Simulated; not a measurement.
Trial structure of ScAl2N3, not yet relaxed:

Space group I4/mmm (No. 139). a = 3.361 Å, b = 3.361 Å, c = 14.260 Å, α = 90.00°, β = 90.00°, γ = 90.00°
| atom | site | symmetry | x | y | z |
| --- | --- | --- | --- | --- | --- |
| Sc | 2b | 4/mmm | 0.5000 | 0.5000 | 0.0000 |
| Al | 4e | 4mm | 0.5000 | 0.5000 | 0.3333 |
| N | 2a | 4/mmm | 0.0000 | 0.0000 | 0.0000 |
| N | 4e | 4mm | 0.5000 | 0.5000 | 0.1667 |

These are results of DFT PBE, scalar-relativistic, plane waves, PAW, not measurements. Settings: cutoff 420 eV, Γ-centred mesh 8×8×8 on the computed 6-atom cell, Gaussian smearing of 0.10 eV; no spin polarisation.

Formation energies are uncorrected and refer to the elements' standard structures at the same level (N₂ as a molecule).

Question: Estimate its pressure, forces and energy as it stands.

Answer: The pressure is -36.7 GPa (the mean over three directions, positive in compression), the largest force is 0.75 eV/Å, and the energy is −0.69 eV/atom against the elements. The shortest distance is 2.38 Å.

Question: Is it a good guess?

Answer: A rough one: relaxing gains about 0.62 eV/atom in 11 ionic steps and ends at −1.308 eV/atom on the finer mesh. The symmetry stays I4/mmm (No. 139). The volume per atom shrinks by 28.4 %, from 13.4 to 9.6 Å³. The shortest distance goes from 2.38 Å (Al–N and Sc–N) to 1.96 Å (Al–N). Conventional cell: a = 3.031 Å, c = 12.561 Å. Sc has 6 N at 2.14–2.18 Å, 8 Al at 3.03 Å and 4 Sc at 3.03 Å; around Al lie 1 N at 1.96 Å, 5 N at 2.14 Å, 8 Al at 2.94–3.03 Å and 4 Sc at 3.03 Å; around N on a site of symmetry 4/mmm lie 2 Al at 2.14 Å and 4 Sc at 2.14 Å; 1 more site not described.

The last run used a 12×12×12 mesh for its 6-atom cell and Gaussian smearing of 0.02 eV. The relaxation can't lower the symmetry of the start, and the grade says only how near the guess is to its own end. Symmetry constrained the relaxation, so the result can be a saddle point. Another cell of ScAl2N3 relaxed alike, in P31m, lies 87 meV/atom lower, so this cell isn't the stable form at this level.

Wall times, where recorded: PBE single point (6 atoms), 15 s; PBE cell relaxation (3 runs, 6 to 12 atoms), 84 s to 2.7 min each. They ran on one thread of Intel Xeon at 2.5 GHz (Skylake/Cascade Lake). Launch command: `dft run input.yaml --threads 1 --pin off --max-ram 2560MiB --backend cpu --events-out ev --progress --plain --runs-dir out`. Each time covers all that its run computed. The hosts were shared, so the times are rough. The program was a development build.
